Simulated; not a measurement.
**Structures of RuC$_{3}$: which is lowest?**

Plane-wave DFT with scalar-relativistic PAW potentials, cutoff 420 eV, Γ-centred meshes chosen by cell and gap, Gaussian smearing with energies taken to zero width. Every cell was relaxed (cell and atoms) in a run of its own, within the symmetry of its start. Functional: PBE.

Relaxed structures (starts from databases or built by putting these elements on another compound's sites):
A. Pm-3n, 8 atoms in the computed cell, a = 4.024 Å; sites (symmetry × multiplicity) Ru m-3. × 2, C -4m.2 × 6; start: built
B. Fm-3m, 4 atoms in the computed cell, a = 5.150 Å; sites (symmetry × multiplicity) Ru m-3m × 4, C -43m × 8 + m-3m × 4; start: built
C. Pm-3m, 4 atoms in the computed cell, a = 3.936 Å; sites (symmetry × multiplicity) Ru m-3m × 1, C 4/mm.m × 3; start: built
D. P6/mmm, 4 atoms in the computed cell, a = 3.442 Å, c = 3.084 Å; sites (symmetry × multiplicity) Ru 6/mmm × 1, C mmm × 3; start: built

Task: Rank them by energy. Could pressure change the order?

Result:
```tsv
structure	group	E − E(lowest) (meV/atom)	V (Å³/atom)	gap on mesh (eV)
D	P6/mmm	0.0	7.91	0.00
A	Pm-3n	102	8.15	0.00
C	Pm-3m	209	15.25	0.00
B	Fm-3m	560	8.54	0.00
```

D is lowest, 102 meV/atom under A. The lowest is also the densest of these, so pressure wouldn't bring one of the others in at first order. Other structures may lie lower than all of these, and vibrations aren't counted.

Time and hardware: 4 timed runs behind this (PBE cell relaxation; inputs of 4 to 8 atoms) took 8.6 to 24 s of wall time each, on one thread of Intel Xeon 6975P-C (Granite Rapids). Launch command: `dft run input.yaml --threads 1 --pin off --max-ram 2560MiB --backend cpu --events-out ev --progress --plain --runs-dir out`. The hosts were shared, and the program was a development build.
